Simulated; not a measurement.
## CdMo₃: from a trial structure to a relaxed crystal

The calculation used DFT PBE, scalar-relativistic, plane waves, PAW. Cutoff 420 eV, Γ-centred k mesh, Gaussian smearing, no spin polarisation in the final step.

The start puts CdMo₃ on the A15 structure type (Pm-3n, No. 223), with Cd in place of Si, Mo in place of Cr, at a guessed volume.

```
CELL_PARAMETERS angstrom
5.20516 0.00000 0.00000
0.00000 5.20516 0.00000
0.00000 0.00000 5.20516
ATOMIC_POSITIONS crystal
Cd 0.00000 0.00000 0.00000
Cd 0.50000 0.50000 0.50000
Mo 0.00000 0.50000 0.25000
Mo 0.00000 0.50000 0.75000
Mo 0.25000 0.00000 0.50000
Mo 0.75000 0.00000 0.50000
Mo 0.50000 0.75000 0.00000
Mo 0.50000 0.25000 0.00000
```

Cell and atoms relax at zero pressure; the relaxation can't lower the symmetry of the start. After a coarse first stage the cell is made exact in the group found at 0.06 Å.

The zero of energy is the elements' standard structures at the same level; no fitted shifts are applied.

(1) Describe the relaxed structure.

(2) What are its volume, energy, density and gap?

Answers

(1) It keeps Pm-3n (No. 223). The result has the A15 structure. Conventional cell: a = 5.095 Å. Around Cd lie 12 Mo at 2.85 Å; around Mo lie 2 Mo at 2.55 Å, 4 Cd at 2.85 Å and 8 Mo at 3.12 Å.

```xyz
8
Lattice="5.0948 0.0000 0.0000 0.0000 5.0948 0.0000 0.0000 0.0000 5.0948" Properties=species:S:1:pos:R:3 pbc="T T T"
Cd    0.0000    0.0000    0.0000
Cd    2.5474    2.5474    2.5474
Mo    0.0000    2.5474    1.2737
Mo    0.0000    2.5474    3.8211
Mo    1.2737    0.0000    2.5474
Mo    3.8211    0.0000    2.5474
Mo    2.5474    3.8211    0.0000
Mo    2.5474    1.2737    0.0000
```

(2) The volume per atom is 16.53 Å³ and the density is 10.05 g/cm³. The energy over the elements is 0.36 eV/atom and the gap on the 8×8×8 mesh is 0 eV (a metal).

The final run used a 8×8×8 mesh on its 8-atom cell and 0.10 eV smearing. The k mesh leaves about 4 meV/atom of noise in metals. Symmetry constrained the relaxation, so the result can be a saddle point. The steps took about 2.2 core-minutes in all.